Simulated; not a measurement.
## Calculated with an electronic-structure code: GaN, settings compared

input.yaml:

```yaml
crystal:
  lattice:
    - [2.778521, 0.0, 0.0]
    - [0.0, 2.778521, 0.0]
    - [0.0, 0.0, 2.778521]
  atoms:
    - { symbol: "N", position: [0.5, 0.5, 0.5] }
    - { symbol: Ga, position: [0.0, 0.0, 0.0] }
  symmetry: { tolerance: 0.0003 }
kpoints:
  mp_grid: { grid: [6, 6, 6], shift: [0, 0, 0] }
magnetization:
  spin_polarized: false
scf:
  occupations: { method: fermi_dirac }
hamiltonian:
  pseudopotentials: { kind: paw }
  xc: pbe
basis:
  ecutwfc: 420
output:
  forces: true
  stress: true
  eigenvalues: true
```

Run with:

```bash
dft run input.yaml --threads 1 --pin off --max-ram 2560MiB --backend cpu --events-out ev --progress --plain --runs-dir out
```

Origin of the cell: a known structure type with other elements, at an estimated volume, so it need not be a known compound.

The smearing width isn't typed, so it takes its default of 0.1 eV.

Output of this run (shortened):

```
Pseudopotentials: kind: paw
Pseudopotential: N, paw, valence charge 5, recommended cutoff 420 eV (normal), N.paw
Pseudopotential: Ga, paw, valence charge 13, recommended cutoff 420 eV (normal), Ga.paw
Functional definition: PBE
  exchange = pbe_x(kappa = kappa, mu = beta*pi^2/3)
  correlation = pbe_c(beta = beta)
Crystal: 2 atoms, lattice volume = 21.451 Å³
Basis set: ecut = 420 eV, 437 PW (Γ), exchange–correlation on 40×40×40 points (8 copies of the dense FFT grid, shifted against one another)
Bands: 13, of which v1, the nominal top of the filled ones, is band 9 counted from 1 (8 counted from 0)
Symmetry: 48 space group operations
Space group: Pm-3m (ITA 221), of the structure as read, at distance tolerance 8.3e-4 Å
k-points: 20 of 216
[… 4 lines left out …]
Initial density: superposition of atomic densities (neutral atoms: chi_scale 0, normalization atom), corrected by the library's trained network
Functional: x = pbe(κ = 0.804, μ = 0.219515), c = pbe(β = 0.066725)
SCF iter   1: F=—  HF=-4164.663538 eV  Δρ=1.10e-2  dr2=3.00e-2
SCF iter   2: F=—  HF=-4164.661174 eV  Δρ=8.19e-3  dr2=1.68e-2
SCF iter   3: F=—  HF=-4164.658609 eV  Δρ=1.88e-3  dr2=1.03e-3
SCF iter   4: F=—  HF=-4164.658170 eV  Δρ=4.77e-4  dr2=1.14e-5
SCF iter   5: F=—  HF=-4164.658217 eV  Δρ=8.72e-5  dr2=1.28e-6
SCF iter   6: F=-4164.658218 eV  HF=-4164.658218 eV  Δρ=7.34e-6  dr2=6.99e-9
SCF 1 converged in 6 iterations: F = -4164.658218 eV  dr2 = 6.99e-9
SCF converged after 6 iterations
Free energy (F): -4164.658218 eV
Harris-Foulkes:  -4164.658218 eV  (|F-HF|=1.61e-8)
Internal energy: -4164.611493 eV  (E = F + TS)
E sigma→0 (E₀):  -4164.634855 eV
Entropy (-TS):   -0.046725 eV (-23.363 meV/atom)
Fermi energy:    11.801350 eV
--- Per-component energies (eV) ---
  E_band       = 13.352151
  E_kinetic    = 240.562903
  E_local      = -1740.505086  (includes V_loc(G=0)·N_el)
  E_nonlocal   = 474.661586
  E_hartree    = 803.370509
  E_xc         = -127.066270
  E_vxc        = -131.759149  (∫ρ·V_xc dr)
  E_paw        = -2119.181107  (= ΣΔE_a)
  E_vpaw       = -436.347592  (= ΣTr[D̂ρ^β])
  E_aug_tail   = -0.000002  (compensation charges beyond the density's cutoff)
  E_ewald      = -1696.454026
  E_smearing   = -0.046725  (= −TS)
  Σ components = -4164.658218   (vs F -4164.658218, Δ=0.00e0)
--- Forces (eV/Å), atoms counted from 1 ---
  atom   1  N      0.000000     0.000000     0.000000
  atom   2  Ga    -0.000000    -0.000000    -0.000000
  max |Σ_I F_I| component: 0.0 eV/Å
--- Stress (GPa, compression-positive) ---
       -5.014069       0.000000       0.000000
        0.000000      -5.014069       0.000000
        0.000000       0.000000      -5.014069
  P = ⅓ Tr σ = -5.0141 GPa (-50.141 kbar)
```

The same input was run again with these changes:

1. `scf.mixing.algorithm` default → broyden; `scf.mixing.beta` default → 0.05; `scf.mixing.ndim` default → 16
2. `basis.ecutwfc` 420 → "600 eV"; `scf.occupations.method` fermi_dirac → cold; `scf.occupations.width` default → 0.1
3. `scf.mixing.algorithm` default → msr1; `scf.mixing.beta` default → 0.05; `crystal.symmetry` { tolerance: 0.0003 } → { detect: false }
4. `basis.ecutrho_ratio` default → 0; `scf.max_iter` default → 80

```json
{"run": "base", "end": "converged", "SCF iterations": "6", "P (GPa)": "-5.01", "max force component (eV/Å)": "0.000", "moment (μB)": "–", "ΔE(σ→0) (meV/atom)": "0"}
{"run": "1", "end": "converged", "SCF iterations": "9", "P (GPa)": "-5.01", "max force component (eV/Å)": "0.000", "moment (μB)": "–", "ΔE(σ→0) (meV/atom)": "0.00"}
{"run": "2", "end": "converged", "SCF iterations": "8", "P (GPa)": "-5.10", "max force component (eV/Å)": "0.000", "moment (μB)": "–", "ΔE(σ→0) (meV/atom)": "-1.02"}
{"run": "3", "end": "converged", "SCF iterations": "7", "P (GPa)": "-5.01", "max force component (eV/Å)": "0.000", "moment (μB)": "–", "ΔE(σ→0) (meV/atom)": "0.00"}
{"run": "4", "end": "input refused", "SCF iterations": "0", "P (GPa)": "–", "max force component (eV/Å)": "–", "moment (μB)": "–", "ΔE(σ→0) (meV/atom)": "–"}
```

Energies are compared only where functional, datasets, charge and starting cell are the same.

Caveats of the base run: no spin, though holes on the anions or broken bonds may carry moments; the k mesh is coarse if the cell is a metal.

Time of the base run: 0.81 s on 1 thread of Intel(R) Xeon(R) Platinum 8259CL CPU @ 2.50GHz (Skylake/Cascade Lake), with other jobs on the host, peak memory 0.4 GiB, from the program's own first density.
